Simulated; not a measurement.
GaP (wurtzite type) under strong compression

```
Ga P
1.0
     3.88153    0.00000    0.00000
    -1.94077    3.36150    0.00000
     0.00000    0.00000    6.39537
Ga P
2 2
Direct
  0.33333 0.66667 0.00096
  0.66667 0.33333 0.50096
  0.33333 0.66667 0.37504
  0.66667 0.33333 0.87504
```

The cell comes from a relaxation on PAW files under the same functional, begun from a prototype that needn't be the stable phase.

Its volume is scaled, and at each volume shape and atoms are relaxed on PAW files; all methods then take that cell.

All numbers are PBE results (scalar-relativistic) from the program, with a Γ-centred 9×9×5 k mesh, Fermi–Dirac smearing of 0.08 eV, no spin polarisation. Methods: LAPW: all electrons, basis error target 1 meV/atom; PAW: frozen-core files, cutoff 420 eV.

Energies are extrapolated to zero smearing and count from the unscaled cell; pressure is positive in compression; gaps take the mesh and a band path. No temperature or zero-point motion is included.

| V/V0 | V (Å³/atom) | P LAPW (GPa) | ΔE LAPW (eV/atom) | P PAW − LAPW (GPa) | ΔE PAW − LAPW (meV/atom) | gap (eV) | space group | shortest distance (Å) |
| --- | --- | --- | --- | --- | --- | --- | --- | --- |
| 1.00 | 20.86 | -0.01 | 0.000 | 0.01 | 0.0 | 1.29 | P6_3mc | 2.381 |
| 0.94 | 19.61 | ? | ? | ? | ? | ? | ? | ? |
| 0.88 | 18.36 | 12.97 | 0.090 | 0.04 | 0.5 | – | P6_3mc | 2.283 |
| 0.80 | 16.69 | 27.8 | 0.297 | 0.07 | 1.1 | – | P6_3mc | 2.212 |
| 0.72 | 15.02 | 51.2 | 0.699 | 0.13 | 2.2 | – | P6_3mc | 2.137 |
| 0.64 | 13.35 | 88.0 | 1.410 | 0.23 | 4.0 | 0.00 | P6_3mc | 2.048 |

Question: Fit the Vinet equation to the LAPW pressures shown (residuals weighted by 1/(|P| + 0.03·Pmax)), and predict the pressure of the withheld row.

Answer: The fit gives V0 = 20.86 Å³/atom, B0 = 76.8 GPa and B0′ = 4.48. At 19.61 Å³/atom, x = (V/V0)^(1/3) = 0.9796, and P = 3·B0·(1 − x)/x²·exp[1.5·(B0′ − 1)·(1 − x)] = 5.44 GPa. The run itself gave 5.42 GPa (+0.3 % off) and ΔE = 0.020 eV/atom.

Question: How do the Löwdin populations by LAPW change from the unscaled cell to the last row?

Answer: Ga 4s 1.05 → 0.88, Ga 4p 1.86 → 2.16, P 3s 1.39 → 1.18, P 3p 3.70 → 3.83 electrons an atom. These are projections on the shells that the free atoms fill; 0.09 e a cell lies outside them at the start and 0.13 e at the end.

Cost: 12 timed runs behind this (inputs of 4 atoms) took 4 to 71 s of wall time each (median 30 s), on one thread of Intel Xeon Platinum 8488C (Sapphire Rapids). Launch command: `dft run input.yaml --threads 1 --pin off --max-ram 3072MiB --backend cpu --events-out ev --progress --plain --runs-dir out`. The hosts were shared with other jobs. The program was a development build.
